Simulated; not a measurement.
# HgF2: rattling a relaxed structure

It comes from a database structure that was distorted and then relaxed.

All numbers below come from DFT PBE, scalar-relativistic, plane waves, PAW. Plane waves to 420 eV, a k mesh through Γ of 8×8×8 on the computed 3-atom cell and Gaussian smearing (0.02 eV); no spin polarisation.

The cell below (3 atoms, space group Fm-3m (No. 225)) is relaxed within its symmetry.

```xyz
3
Lattice="0.0000 2.8223 2.8223 2.8223 0.0000 2.8223 2.8223 2.8223 0.0000" Properties=species:S:1:pos:R:3 pbc="T T T"
Hg    2.8223    2.8223    2.8223
F     1.4111    1.4111    1.4111
F     4.2334    4.2334    4.2334
```

For the test a repeat of it with 6 atoms (edges 3.99, 3.99, 6.91 Å) was strained at random (σ = 1.5 % a component), the atoms were moved at random (σ = 0.10 Å), and all was relaxed again on a coarse 6×6×6 mesh (in the run’s order of axes) with 0.10 eV smearing, with no symmetry imposed.

These runs have no spin–orbit coupling, which can matter for Hg.

Question: What happens?

Answer: It returns, within 1 meV/atom of the unmoved cell on that mesh and with the same symmetry when read at 0.1 Å (C2/m at 0.01 Å, so small strains and shifts remain). So it is stable against the distortions that fit this cell and that this random move excites. Modes that don't fit the cell aren't tested.

Wall time of the runs, where recorded: PBE single point (6 atoms), 5.1 s; PBE cell relaxation (2 runs, 3 to 6 atoms), 5.3 s to 3.4 min each. They ran on one thread of Intel Xeon at 2.7 GHz. Launch command: `dft run input.yaml --threads 1 --pin off --max-ram 2560MiB --backend cpu --events-out ev --progress --plain --runs-dir out`. This isn't a like-for-like benchmark. The hosts were shared with other jobs. The program was a development build.
